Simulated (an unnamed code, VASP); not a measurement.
Two plane-wave programs on MoS2

```xyz
3
Lattice="3.1723 0.0000 0.0000 -1.5861 2.7473 0.0000 0.0000 0.0000 30.0400" Properties=species:S:1:pos:R:3 pbc="T T T"
S     1.5861    0.9158    7.0044
S     1.5861    0.9158   10.1156
Mo    0.0000    1.8315    8.5600
```

Alike in both runs: functional r2SCAN; dispersion rVV10; k mesh 12 × 12 × 1; occupations gaussian, width 0.03 eV; no spin polarisation.

The unnamed code relaxed the structure, and its values are those at the end. VASP's run is a single point on that final structure, the one shown.

|  | VASP | unnamed code |
| --- | --- | --- |
| version | VASP 6.6.1 | unnamed code |
| potentials or method | VASP PAW PBE potentials, release 64 (S, Mo_sv) | scalar-relativistic, plane waves, PAW |
| plane-wave cutoff (eV) | 520 | 500 |
| valence electrons in the cell | 26 | 26 |

```csv
,VASP,unnamed code,unnamed code less VASP
gap on the k mesh at the Fermi level (eV),1.78,1.77,-0.015
least direct gap on the mesh (eV),1.82,1.81,-0.008
rms of the force components (eV/Å),0.007,0.001,-0.0062
```

The unnamed code warned: «slab_cell_height_set».

Caveats: the PAW data sets were made with another functional, which shifts forces and pressure a little (VASP). r2SCAN opens gaps a little over a GGA but as a rule still falls short of measured ones.

Cost of the runs:

- unnamed code: 95 s of wall time on 2 threads of an Intel Xeon Platinum 8488C (Sapphire Rapids), started by `dft run input.yaml --threads 2 --pin off --max-ram 5120MiB --backend cpu --events-out ev --progress --plain --runs-dir out`.

Each run was timed once on a shared host, so it is rough. The unnamed code's time covers its whole relaxation, of 4 steps. The unnamed code was a development build. These times show the scale of the cost.
